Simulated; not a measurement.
NbW:

```
CELL_PARAMETERS angstrom
0.00000 2.67934 2.67934
2.67934 0.00000 2.67934
2.67934 2.67934 0.00000
ATOMIC_POSITIONS crystal
Nb 0.00000 0.00000 0.00000
W 0.50000 0.50000 0.50000
```

The cell was built by a generator and needn't be a form met in nature.

A run of the program on this cell left the log below. Logs are shortened: lines on timing, memory, paths and dates and some standing lists are left out, and cuts for length are marked.

```text
Warning: RAYON_NUM_THREADS=2 ignored (pool sized by the plan → 2); use --threads N
Engine: dft, aarch64-unknown-linux-gnu
Pseudopotentials: kind: paw
Pseudopotential: Nb, paw, valence charge 13, recommended cutoff 420 eV (normal), Nb.paw
Pseudopotential: W, paw, valence charge 14, recommended cutoff 420 eV (normal), W.paw
Functional definition: PBEsol
  exchange = pbesol_x
  correlation = pbesol_c
Crystal: 2 atoms, lattice volume = 38.469 Å³
Basis set: ecut = 420 eV, 749 PW (Γ), exchange–correlation on 54×54×54 points (8 copies of the dense FFT grid, shifted against one another)
Bands: 18, of which v1, the nominal top of the filled ones, is band 14 counted from 1 (13 counted from 0)
Symmetry: 48 space group operations
Space group: Fm-3m (ITA 225), of the structure as read, at distance tolerance 3.4e-5 Å
k-points: 35 of 729
Non-local potential: Nb, projectors of the file, l = 0: 3, l = 1: 2, l = 2: 2, l = 3: 1
Non-local potential: W, projectors of the file, l = 0: 3, l = 1: 2, l = 2: 2, l = 3: 1
PAW form: soft (Blöchl's): semilocal exchange-correlation on the pseudo side does not see the compensation charge
PAW frozen core: Nb, regenerated for the run's functional, and the local potential with it (the file was generated under x = pbe(κ = 0.804, μ = 0.2195149727645171), c = pbe(β = 0.06672455060314922))
PAW frozen core: W, regenerated for the run's functional, and the local potential with it (the file was generated under x = pbe(κ = 0.804, μ = 0.2195149727645171), c = pbe(β = 0.06672455060314922))
PAW one-centre angular grid: Nb, 590 points (default); XC on 64 Gauss nodes
PAW one-centre angular grid: W, 590 points (default); XC on 64 Gauss nodes
Initial density: superposition of atomic densities (neutral atoms: chi_scale 0, normalization atom), corrected by the library's trained network
Initial wavefunctions: pseudopotential atomic-orbital guess
Functional: x = pbesol(κ = 0.804, μ = 0.12345679012345678), c = pbesol(β = 0.046)
SCF iter   1: F=—  HF=-14749.545559 eV  |F-HF|=—  |Δ(HF+E_count)|=         —  Δρ=5.33e-3  dr2=1.05e-2  ethr=1.77e-3  ⟨swp⟩=5.2  Hψ=2856  notcnv=0
preconditioner: auto → Kerker (q_TF=auto, 2.572 Å⁻¹)  [metal: Δε(μ)=0.064 eV  Ē_g=4.609 eV  σ=0.050 eV  W_gap=0.30  n_scr=14 (ndim 8)  ℏωp=19.9 eV  f_vac=0.000  D(μ)=1.07/eV (n_scr^D=8)]
SCF iter   2: F=—  HF=-14749.544014 eV  |F-HF|=—  |Δ(HF+E_count)|=   1.55e-3  Δρ=2.97e-3  dr2=3.07e-3  ethr=3.88e-5  ⟨swp⟩=1.4  Hψ=961  notcnv=0
SCF iter   3: F=—  HF=-14749.543297 eV  |F-HF|=—  |Δ(HF+E_count)|=   7.17e-4  Δρ=3.05e-4  dr2=2.24e-5  ethr=1.14e-5  ⟨swp⟩=2.0  Hψ=809  notcnv=0
[... 89 lines left out ...]
Internal energy: -14749.559142 eV  (E = F + TS)
E sigma→0 (E₀):  -14749.562963 eV
Entropy (-TS):   -0.007641 eV (-3.820 meV/atom)
Fermi energy:    17.948577 eV
--- Per-component energies (eV) ---
  E_band       = -207.187932
  E_kinetic    = 845.511152
  E_local      = -1519.424490  (includes V_loc(G=0)·N_el)
  E_nonlocal   = 129.200916
  E_hartree    = 512.105146
  E_xc         = -438.364092
  E_vxc        = -449.530710  (∫ρ·V_xc dr)
  E_paw        = -11454.864590  (= ΣΔE_a)
  E_vpaw       = -237.155034  (= ΣTr[D̂ρ^β])
  E_aug_tail   = -0.000056  (compensation charges beyond the density's cutoff)
  E_ewald      = -2824.133629
  E_core_change = 0.410501  (= ΣΔE_core)
  E_smearing   = -0.007641  (= −TS)
  E_closure    = 0.000000  (closes the sum)
  Σ components = -14749.566783   (vs F -14749.566783, Δ=0.00e0)
--- Forces (eV/Å), atoms counted from 1 ---
  atom   1  Nb    -0.00000000     0.00000000     0.00000000
  atom   2  W      0.00000000    -0.00000000    -0.00000000
  max |Σ_I F_I| component: 3.88e-29 eV/Å
--- Stress (GPa, compression-positive) ---
        2.001452      -0.000000      -0.000000
       -0.000000       2.001452       0.000000
       -0.000000       0.000000       2.001452
  P = ⅓ Tr σ = 2.0015 GPa (20.015 kbar)
--- Band table (eV; the first three rows and the last of 35) ---
  k-point 0: bands = ["-55.5229", "-36.3725", "-19.8375", "-19.8375", "-19.8375", "-12.4527", "-12.4527", "-12.4527", "10.8543", "14.3367", "14.3367", "14.6743", "14.6743", "14.6743", "23.2469", "23.2469", "23.2469", "25.3751"]
  k-point 1: bands = ["-55.5225", "-36.3724", "-19.8392", "-19.8362", "-19.8362", "-12.4778", "-12.4651", "-12.4651", "11.1547", "14.5404", "14.5404", "14.6650", "14.8708", "14.8708", "22.8327", "22.9582", "22.9582", "25.0654"]
  k-point 2: bands = ["-55.5216", "-36.3722", "-19.8438", "-19.8331", "-19.8331", "-12.5409", "-12.4964", "-12.4964", "12.0059", "14.6920", "15.1372", "15.1372", "15.4449", "15.4449", "21.8032", "22.1238", "22.1238", "23.1742"]
  k-point 34: bands = ["-55.5190", "-36.3651", "-19.9164", "-19.9113", "-19.8336", "-12.5829", "-12.4977", "-12.4813", "14.4067", "14.7665", "15.2958", "15.7709", "17.5337", "18.8806", "19.2656", "20.0413", "21.1827", "21.7224"]
--- Relaxed structure (5 steps of the walk, 4 accepted, 1 SCFs on fresh bases) ---
  F+E_penalty+E_count = -14749.56678332 eV   max|allowed force component| = 2.058e-29 eV/Å   (the final SCF, on the basis selected at the relaxed cell)
  cell:  # Å, volume = 36.7491 Å³
    - [2.921877401338385e-34, 2.6387955529657736, 2.6387955529657736]
    - [2.6387955529657736, -1.0704262029706258e-33, 2.6387955529657736]
    - [2.6387955529657736, 2.6387955529657736, -7.774423109566473e-34]
  atoms:
    - { symbol: Nb, position: [7.001442362136605e-48, -1.0534085012941094e-47, -6.320451007764655e-48] }
    - { symbol: W, position: [0.5, 0.5, 0.5] }
```

What input gives this log?

Relaxation of cell and atoms with PBEsol, no spin polarisation. The files as run (others can give the same):

input.yaml
```yaml
crystal:
  lattice:
    - [0.0, 2.67934, 2.67934]
    - [2.67934, 0.0, 2.67934]
    - [2.67934, 2.67934, 0.0]
  atoms:
    - { symbol: Nb, position: [0.0, 0.0, 0.0] }
    - { symbol: W, position: [0.5, 0.5, 0.5] }
hamiltonian:
  xc: pbesol
  pseudopotentials: { kind: paw }
kpoints:
  mp_grid: { grid: [9, 9, 9] }
scf:
  occupations: { method: fermi_dirac, width: 0.05 }
output:
  forces: true
  stress: true
  eigenvalues: true
relax:
  f_tol: 0.01
  max_steps: 40
  cell: { stress_tol: 0.05, p_target: 2.0 }
```

Potentials or basis: built-in PAW.
The run is started by
```console
$ dft run input.yaml --threads 2 --pin off --max-ram 5632MiB --backend cpu --events-out ev --progress --plain --runs-dir out
```

Caveat: the plane-wave basis is chosen anew once the cell has moved, so the energies of steps on either side of that aren't comparable; the PAW data sets come from PBE, with cores solved anew for the run's functional, which leaves a small shift of forces and pressure.

Timing: the PBEsol cell relaxation behind this (2 atoms in its input) took 5.1 s (wall time) on 2 threads of Arm Neoverse V2, with a peak memory of 0.33 GiB. The host was shared, so the time is rough. The program was a development build.
